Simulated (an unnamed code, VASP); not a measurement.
# Zr3Ti3Sn2O16 (random fluorite-type (Ti, Sn, Zr)O solid solution) in two plane-wave programs, part 2 of 2

Aim: how closely do two programs agree when they are given the same cell, functional and k mesh? Of the first pair: The structure shown is the start of the unnamed-code relaxation below; VASP solves that cell, so the two are compared at the walk's first step.

VASP 6.6.1 and the unnamed code.

So far. Step 3 (VASP: single point, r2SCAN, start cell, pair 1): The run ends at a pressure of 4.53 GPa, with forces up to 3.9 eV/Å.

**4. Comparison**

Known differences besides the potentials themselves: VASP keeps PBE cores, the unnamed code makes them for the functional; the cutoff is 500 eV in the unnamed code and 580 eV in VASP (PREC = Accurate, projectors in real space); in our runs with r2SCAN, forces from VASP's data set Ti_sv part from the unnamed code's all-electron ones, so neither program is the reference here. Total energies have different zeros and are not compared.

Forces on 10 of the 96 atoms, those with the largest forces and the largest differences (eV/Å; atoms numbered as in POSCAR):

```
atom         unnamed x, y, z            VASP x, y, z
 Zr9     3.419, 1.143, 1.197     3.466, 1.160, 1.221
 O31     1.732, 0.086, 3.071     1.753, 0.139, 3.094
 O50    -3.053, 0.117, 0.739    -3.078, 0.167, 0.789
 O51   2.569, -1.427, -1.171   2.593, -1.399, -1.148
 O68    -1.906, 0.431, 2.635    -1.941, 0.448, 2.633
Ti81    -0.019, 0.659, 0.622    -0.053, 0.661, 0.709
Ti82     1.173, 0.891, 0.839     1.244, 0.925, 0.817
Sn93    1.605, 0.792, -2.348    1.668, 0.802, -2.356
Sn94     0.952, 1.387, 1.794     0.977, 1.437, 1.865
Sn95  -2.515, -2.044, -0.162  -2.560, -2.089, -0.139
```

The forces differ by 27 meV/Å r.m.s., which is 2.5 % of the r.m.s. force of 1.064 eV/Å (both taken over all components).

**5. The unnamed code: relaxation, r2SCAN**

This run makes the geometry at which the two programs are then compared.

The structure compared here is the end of the unnamed-code relaxation.

This is the run of step 2 again, met here at its other cell.

**6. VASP: single point, r2SCAN, relaxed atoms in a fixed cell, pair 2**

The same cell, functional, mesh and smearing now go to VASP, with its own data sets.

The input, INCAR:

```
SYSTEM = Zr3Ti3Sn2O16
PREC = Accurate
ENCUT = 580
EDIFF = 1E-06
NELM = 120
ISMEAR = -1
SIGMA = 0.025
LREAL = Auto
ALGO = Normal
METAGGA = R2SCAN
LASPH = .TRUE.
NBANDS = 459
LORBIT = 11
LWAVE = .FALSE.
LCHARG = .FALSE.
ISIF = 2
GGA_COMPAT = .FALSE.
EFERMI = MIDGAP
LMIXTAU = .TRUE.
```

The input, POSCAR:

```
Zr3Ti3Sn2O16
1.0
    9.9660000000      0.0000000000      0.0000000000
    0.0000000000      9.9660000000      0.0000000000
    0.0000000000      0.0000000000      9.9660000000
Zr O Ti Sn
12 64 12 8
Direct
    0.9995500000      0.0005700000      0.9985500000
    0.2519000000      0.0018600000      0.2486000000
    0.0052600000      0.0018300000      0.5058300000
    0.2405100000      0.2495100000      0.5040000000
    0.2426300000      0.7582900000      0.9812300000
    0.9921800000      0.4823200000      0.4999200000
    0.2731500000      0.4957300000      0.7482600000
    0.7523400000      0.9966600000      0.2530300000
    0.7427400000      0.0045600000      0.7498900000
    0.7436400000      0.2413900000      0.5000200000
    0.4912500000      0.7450000000      0.2489200000
    0.7299600000      0.4949800000      0.2480600000
    0.1160100000      0.1596600000      0.1432400000
    0.3341600000      0.4190300000      0.3973100000
    0.0850700000      0.3253200000      0.3832400000
    0.3788500000      0.1042200000      0.1095100000
    0.3906600000      0.1642800000      0.3695100000
    0.0953100000      0.4177700000      0.1332500000
    0.3344000000      0.3452700000      0.1565200000
    0.1536800000      0.0878500000      0.4001200000
    0.0938100000      0.1492400000      0.6472300000
    0.4162500000      0.4127800000      0.8813900000
    0.1545100000      0.3547600000      0.8742600000
    0.3330800000      0.0828300000      0.6127700000
    0.3858000000      0.1676000000      0.8622900000
    0.1357100000      0.3963000000      0.6274700000
    0.3892400000      0.3345700000      0.6359400000
    0.1407400000      0.1048500000      0.8889100000
    0.1326500000      0.6585400000      0.1237000000
    0.4019200000      0.9119200000      0.3500400000
[... 60 atom lines left out ...]
    0.4905200000      0.9853000000      0.9832200000
    0.7466700000      0.2379000000      0.0028600000
    0.4860300000      0.0116800000      0.5048400000
    0.7521900000      0.7600800000      0.9972800000
    0.5088800000      0.7394100000      0.7184400000
    0.7570000000      0.7679900000      0.5051700000
```

The input, KPOINTS:

```
Automatic mesh
0
Gamma
1 1 1
0 0 0
```

PAW data sets: Zr_sv, O, Ti_sv and Sn_d (PBE family, release 64).

The run is started by

```sh
> export OMP_NUM_THREADS=3
> mpirun -np 1 vasp_gam
```

Numbers of over 12 decimals in the logs are rounded to 6 here.

The log of the run:

```text
[banner, memory and clock lines left out]
running    1 mpi-ranks, on    1 nodes
[...]
Offloading initialized ...    1 GPUs detected
[...]
[... a notice as in an earlier step ...]

 LDA part: xc-table for (None), standard interpolation
 POSCAR, INCAR and KPOINTS ok, starting setup
[...]
entering main loop
       N       E                     dE             d eps       ncg     rms          rms(c)
DAV:   1     0.212934325146E+05    0.21293E+05   -0.39743E+05   918   0.271E+03
DAV:   2     0.395617989938E+04   -0.17337E+05   -0.16776E+05   934   0.875E+02
DAV:   3    -0.803152703110E+03   -0.47593E+04   -0.43606E+04  1022   0.379E+02
DAV:   4    -0.167482076673E+04   -0.87167E+03   -0.85753E+03  1137   0.158E+02
[...]
DAV:  19    -0.129757842637E+04   -0.33547E-05   -0.11721E-05  1076   0.721E-03    0.440E-03
DAV:  20    -0.129757842819E+04   -0.18201E-05   -0.10642E-06   580   0.292E-03    0.269E-03
DAV:  21    -0.129757842820E+04   -0.80072E-08   -0.59248E-07   564   0.196E-03
   1 F= -.12975784E+04 E0= -.12975784E+04  d E =0.000000E+00
```

OUTCAR, selected parts (step 6):

```text
  FREE ENERGIE OF THE ION-ELECTRON SYSTEM (eV)
  ---------------------------------------------------
  free  energy   TOTEN  =     -1297.5784281966 eV

  energy  without entropy=    -1297.5784281966  energy(sigma->0) =    -1297.57842820
```

The run ends at a pressure of 10.51 GPa, with forces up to 0.15 eV/Å.

**7. Side by side**

Compared:

| quantity | unnamed code | VASP | difference |
| --- | --- | --- | --- |
| gap on the k mesh (eV) | 3.035 | 3.046 | -0.010 |

Forces on 8 of the 96 atoms, those with the largest forces and the largest differences (eV/Å; atoms numbered as in POSCAR):

```csv
atom,"unnamed code x, y, z","VASP x, y, z"
O22,"0.011, -0.013, -0.018","-0.042, -0.085, -0.071"
O45,"-0.014, -0.003, 0.001","0.062, -0.095, -0.011"
O49,"-0.003, -0.002, 0.015","-0.048, -0.065, 0.084"
O54,"0.002, -0.015, -0.022","-0.072, -0.097, -0.096"
O68,"0.000, 0.016, -0.007","0.042, 0.099, -0.073"
Ti80,"0.024, 0.004, 0.013","0.076, 0.081, 0.049"
Ti86,"-0.009, 0.005, 0.037","-0.024, 0.122, 0.033"
Ti87,"-0.025, 0.002, 0.019","0.005, -0.093, 0.080"
```

The forces differ by 39 meV/Å r.m.s., where the r.m.s. force is 0.014 eV/Å in the unnamed code and 0.042 eV/Å in VASP: the atoms lie near their places of rest in the unnamed code, so a percentage would say little (all taken over all components). A gap on the mesh is an upper bound, since the band edges may lie between its points.

**8. Results**

```yaml
r_m_s_force_difference_single_point_r2scan_start_cell_pair_1: 2.5 % of the r.m.s. force
r_m_s_force_difference_single_point_r2scan_relaxed_atoms_in_a_fixed_cell_pair_2: 39 meV/Å
```

What this shows: The r.m.s. force difference is 39 meV/Å (single point, r2SCAN, relaxed atoms in a fixed cell, pair 2), beyond the 12 meV/Å picked in this series as the mark of a large difference. What causes the difference of the single point, r2SCAN, relaxed atoms in a fixed cell, pair 2 pair stays open here. Such differences can come from data sets, numerical settings and the points named under the comparisons, not from the functional's error against experiment.

[Lines on the potential files, build, host, timing and source positions are cut from VASP's logs without a mark.]

[Logs are printed without paths, hosts, clocks, repeated set-up lines and the standing remarks that a program may print on its own settings, such as how far it seeks lower states.]

[Hosts, paths, dates, database ids (printed as entryN), source tags and the programs' standing remarks are cut or masked in the printed files.]

[VASP runs that did not converge can be left out without a line of their own.]
